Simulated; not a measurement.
## Charge transition levels of K started on a Ga site in wurtzite GaN

Supercell of 96 atoms (a = 9.548 Å, b = 11.025 Å, c = 10.371 Å, α = 90.00°, β = 90.00°, γ = 90.00°), the single k point (¼, ¼, ¼) without its symmetry partners, the program with PAW and plane waves, without spin–orbit coupling. Each charge state was relaxed with PBEsol; where several starts ran, each row takes the lowest. The valence top and gap of the host come from its small cell on a dense mesh, with the band extrema sought between the mesh points, lined up by the mean potential. Energies hold the monopole and alignment terms (assumed dielectric constant 9.5) and put the Fermi level at the host's valence top.

PBEsol (host gap 1.87 eV):

```tsv
charge	energy less that of q = +1 (eV)	moment (μB)	nearest atoms to the placed atom or the middle of the vacant sites (Å)
+1*	0.000	3.0	N 2.36, N 2.37, N 2.38, N 2.40
0	0.059	2.0	N 2.36, N 2.38, N 2.38, N 2.39
−1	0.701	1.0	N 2.36, N 2.36, N 2.38, N 2.41
−2	2.038	0 (no spin)	N 2.38, N 2.38, N 2.39, N 2.40
```

Task: Where do the PBEsol transition levels lie? A level (q/q′) is [E(q′) − E(q)]/(q − q′).

Result: Among the charges computed, from the valence top: (+1/0) at 0.06 eV (with a starred state); (0/−1) at 0.64 eV; (−1/−2) at 1.34 eV.

* the charge sits partly or wholly in a band of the host, so this cell can't place a level with this state, and a match or miss with it says little.

A level within a few tenths of an eV of an edge may be shallow, or near the edge only because that functional's gap is too small. A cell of this size at one k point can't place a shallow carrier.

Semilocal functionals tend to spread a hole or an electron that a hybrid traps.

By PBEsol the host's top filled band at this k point lies 0.13 eV below the valence top and its lowest empty band 1.00 eV above the conduction edge. A charge in those bands shifts the levels by as much, and the point-charge term doesn't apply to it.

Wall time of the runs, where recorded: PBEsol single point (4 runs), 0.3 to 21 s each on 2 to 8 threads, plus one NVIDIA GB300 GPU for one of the runs; PBEsol relaxation (4 runs, 96 atoms), 7.9 to 12 s each on one NVIDIA GB200 or GB300 GPU, with 8 threads. They ran on 2 to 8 threads of Arm Neoverse V2 (where recorded), plus one NVIDIA GB200 or GB300 GPU for 5 of the runs. The times give a sense of scale, and aren't a controlled comparison. Some machines were shared, so the times are rough. The program was a development build.
